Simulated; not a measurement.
input.yaml

```yaml
crystal:
  lattice:
    - [0.0, 2.8194727963, 2.8194727963]
    - [2.8194727963, 0.0, 2.8194727963]
    - [2.8194727963, 2.8194727963, 0.0]
  atoms:
    - { symbol: Al, position: [0.125, 0.125, 0.125] }
    - { symbol: Al, position: [0.875, 0.875, 0.875] }
hamiltonian:
  xc: lda
  pseudopotentials:
    kind: paw
    paw:
      Al: "pseudopotentials/Al.paw"
basis:
  ecutwfc: 420
  fft_grid_basis: typed
kpoints:
  mp_grid: { grid: [10, 10, 10], shift: [0, 0, 0] }
magnetization:
  spin_polarized: false
scf:
  occupations: { method: fermi_dirac, width: 0.1 }
relax:
  max_steps: 60
  f_tol: 0.01
  cell: {}
```

Output

```
Warning: the record states the generating functional pbe (its physics header spells it `PBE`), which answers neither for hamiltonian.xc's functional nor for the lda family's — results may be inconsistent (PPs are generated against a specific XC)
Engine: dft, aarch64-unknown-linux-gnu
Pseudopotentials: kind: paw
Pseudopotential: Al, paw, valence charge 3, recommended cutoff 420 eV (normal) 
Functional definition: SPW92
  exchange = slater_x
  correlation = pw_c
Crystal: 2 atoms, lattice volume = 44.826 Å³
Basis set: ecut = 420 eV, 893 PW (Γ)
Bands: 7, of which v1, the nominal top of the filled ones, is band 3 counted from 1 (2 counted from 0)
Symmetry: 48 space group operations
Space group: Fd-3m (ITA 227), of the structure as read, at distance tolerance 3.6e-5 Å
k-points: 47 of 1000
Non-local potential: Al, projectors of the file, l = 0: 2, l = 1: 2, l = 2: 1
PAW form: soft (Blöchl's): semilocal exchange-correlation on the pseudo side does not see the compensation charge
PAW frozen core: Al, regenerated for the run's functional, and the local potential with it (the file was generated under x = pbe(κ = 0.804, μ = 0.2195149727645171), c = pbe(β = 0.06672455060314922))
PAW one-centre angular grid: Al, 110 points (default); XC on 64 Gauss nodes
Initial density: superposition of atomic densities (neutral atoms: chi_scale 0, normalization atom), corrected by the library's trained network
Initial wavefunctions: pseudopotential atomic-orbital guess
Functional: x = slater, c = lda
SCF iter   1: F=—  HF=-1023.978421 eV  |F-HF|=—  |Δ(HF+E_count)|=         —  Δρ=2.50e-3  dr2=2.38e-3  ethr=1.77e-3  ⟨swp⟩=5.7  Hψ=3006  notcnv=0
SCF iter   2: F=—  HF=-1023.978170 eV  |F-HF|=—  |Δ(HF+E_count)|=   2.51e-4  Δρ=1.52e-3  dr2=9.08e-4  ethr=3.97e-5  ⟨swp⟩=1.1  Hψ=715  notcnv=0
SCF iter   3: F=—  HF=-1023.978024 eV  |F-HF|=—  |Δ(HF+E_count)|=   1.46e-4  Δρ=8.28e-5  dr2=2.22e-6  ethr=1.51e-5  ⟨swp⟩=2.0  Hψ=459  notcnv=0
SCF iter   4: F=—  HF=-1023.978023 eV  |F-HF|=—  |Δ(HF+E_count)|=   6.73e-7  Δρ=1.03e-5  dr2=7.21e-8  ethr=3.69e-8  ⟨swp⟩=2.0  Hψ=430  notcnv=0
iter 5 did not close the SCF: its close was put off for the readings that it lacked (scf_convergence_deferred on its scf_iter line)
SCF iter   5: F=-1023.978023 eV  HF=-1023.978023 eV  |F-HF|=1.92e-10  |Δ(HF+E_count)|=   2.62e-8  Δρ=1.59e-6  dr2=9.29e-10  ethr=1.20e-9  ⟨swp⟩=2.0  Hψ=468  notcnv=0
SCF iter   6: F=-1023.978023 eV  HF=-1023.978023 eV  |F-HF|=1.14e-13  |Δ(HF+E_count)|=  1.07e-10  Δρ=1.06e-7  dr2=3.70e-12  ethr=1.55e-11  ⟨swp⟩=1.8  Hψ=903  notcnv=0
SCF 1 converged in 6 iterations: F = -1023.978023 eV  dr2 = 3.70e-12
relax step   1: F+E_penalty+E_count = -1023.97802290 eV  Δ(F+E_penalty+E_count) = +0.000e0 eV  max|allowed force component| = 9.541e-18 eV/Å  Δτ_max = 0.0000 Å  P = +9.221 GPa  Ω = 44.826 Å³  (6 SCF iters, dr2 threshold 1.00e-7 eV, accepted)
...
SCF iter   1: F=—  HF=-1024.174545 eV  |F-HF|=—  |Δ(HF+E_count)|=         —  Δρ=6.92e-5  dr2=3.48e-6  ethr=6.26e-8  ⟨swp⟩=2.2  Hψ=3085  notcnv=0
SCF iter   2: F=—  HF=-1024.174543 eV  |F-HF|=—  |Δ(HF+E_count)|=   1.90e-6  Δρ=2.98e-5  dr2=5.24e-7  ethr=5.80e-8  ⟨swp⟩=1.4  Hψ=360  notcnv=0
SCF iter   3: F=-1024.174543 eV  HF=-1024.174543 eV  |F-HF|=3.03e-9  |Δ(HF+E_count)|=   4.12e-7  Δρ=2.90e-6  dr2=3.61e-9  ethr=9.13e-10  ⟨swp⟩=2.8  Hψ=1121  notcnv=0
SCF 6 converged in 3 iterations: F = -1024.174543 eV  dr2 = 3.61e-9
relax step   6: F+E_penalty+E_count = -1024.17454280 eV  Δ(F+E_penalty+E_count) = -5.202e-5 eV  max|allowed force component| = 1.388e-16 eV/Å  Δτ_max = 0.0000 Å  P = +0.006 GPa  Ω = 52.633 Å³  energy of the carried Pulay correction = -3.372e-5 eV  (3 SCF iters, dr2 threshold 5.48e-8 eV, accepted)
iter 1 solved again at ethr=2.55e-8 eV; its pass at ethr=3.10e-3 eV (dr2=1.53e-6 eV) is discarded
SCF iter   1: F=—  HF=-1024.174581 eV  |F-HF|=—  |Δ(HF+E_count)|=         —  Δρ=5.33e-6  dr2=4.21e-9  ethr=2.55e-8  ⟨swp⟩=3.0  Hψ=3996  notcnv=0
SCF iter   2: F=—  HF=-1024.174581 eV  |F-HF|=—  |Δ(HF+E_count)|=   3.81e-7  Δρ=2.66e-6  dr2=1.04e-9  ethr=7.01e-11  ⟨swp⟩=1.7  Hψ=377  notcnv=0
SCF iter   3: F=-1024.174581 eV  HF=-1024.174581 eV  |F-HF|=2.27e-13  |Δ(HF+E_count)|=   2.58e-9  Δρ=1.41e-8  dr2=1.30e-13  ethr=1.00e-12  ⟨swp⟩=4.7  Hψ=1302  notcnv=0
SCF 7 converged in 3 iterations: F = -1024.174581 eV  dr2 = 1.30e-13
relax step   7: F+E_penalty+E_count = -1024.17458142 eV  Δ(F+E_penalty+E_count) = -3.862e-5 eV  max|allowed force component| = 1.550e-16 eV/Å  Δτ_max = 0.0000 Å  P = +0.006 GPa  Ω = 52.633 Å³  stress off target by 6.10e-3 GPa  SCF on the basis re-selected at this cell (its energy is not comparable with the rows above)  (3 SCF iters)
basis re-selected at this cell: Δ(F+E_penalty+E_count) = -3.862e-5 eV, ΔP = +0.000 GPa vs the last step (what re-selecting the basis moved, of the pressure what is left beyond the Pulay correction that the steps carried, after the strain that the cell walked since its last selection, with what the two solves' SCF thresholds leave and, on support functions, any second-order correction that the steps lacked; it is no measure of the basis error at this ecutwfc). This SCF's stress stands 6.10e-3 GPa from its target on what of the cell is left free (relax.cell.stress_tol is 5.00e-2 GPa) and its largest allowed force component is 1.55e-16 eV/Å (relax.f_tol is 1.00e-2 eV/Å): within both
SCF converged after 3 iterations
Free energy (F): -1024.174581 eV
Harris-Foulkes:  -1024.174581 eV  (|F-HF|=2.27e-13)
Internal energy: -1024.127486 eV  (E = F + TS)
E sigma→0 (E₀):  -1024.151034 eV
Entropy (-TS):   -0.047095 eV (-23.548 meV/atom)
Fermi energy:    2.894891 eV
--- Per-component energies (eV) ---
  E_band       = -1.869879
  E_kinetic    = 40.646592
  E_local      = -14.525479  (includes V_loc(G=0)·N_el)
  E_nonlocal   = 23.779406
  E_hartree    = 5.311321
  E_xc         = -75.347537
  E_vxc        = -54.167010  (∫ρ·V_xc dr)
  E_paw        = -886.752847  (= ΣΔE_a)
  E_vpaw       = -8.226024  (= ΣTr[D̂ρ^β])
  E_aug_tail   = -0.000008  (compensation charges beyond the density's cutoff)
  E_ewald      = -117.350367
  E_core_change = 0.111433  (= ΣΔE_core)
  E_smearing   = -0.047095  (= −TS)
  E_closure    = -0.000000  (closes the sum)
  Σ components = -1024.174581   (vs F -1024.174581, Δ=0.00e0)
--- Forces (eV/Å), atoms counted from 1 ---
  atom   1  Al     0.00000000     0.00000000     0.00000000
  atom   2  Al     0.00000000    -0.00000000    -0.00000000
  max |Σ_I F_I| component: 8.33e-17 eV/Å
--- Stress (GPa, compression-positive) ---
        0.006104       0.000000       0.000000
        0.000000       0.006104       0.000000
        0.000000       0.000000       0.006104
  P = ⅓ Tr σ = 0.0061 GPa (0.061 kbar)
--- Relaxed structure (5 steps of the walk, 5 accepted, 2 SCFs on fresh bases) ---
  F+E_penalty+E_count = -1024.17458142 eV   max|allowed force component| = 1.550e-16 eV/Å   (the final SCF, on the basis selected at the relaxed cell)
  cell:  # Å, volume = 52.6334 Å³
    - [1.4903963196219598e-33, 2.9744765845399685, 2.9744765845399685]
    - [2.9744765845399685, 1.2738430082238975e-33, 2.9744765845399685]
    - [2.9744765845399685, 2.9744765845399685, -1.9107645123358455e-34]
  atoms:
    - { symbol: Al, position: [0.12499999999999999, 0.12499999999999999, 0.12499999999999999] }
    - { symbol: Al, position: [0.875, 0.875, 0.875] }
```

Timing: the run behind this (2 atoms in its input) took 2.7 s on 2 threads (processor not recorded). The program was a development build.
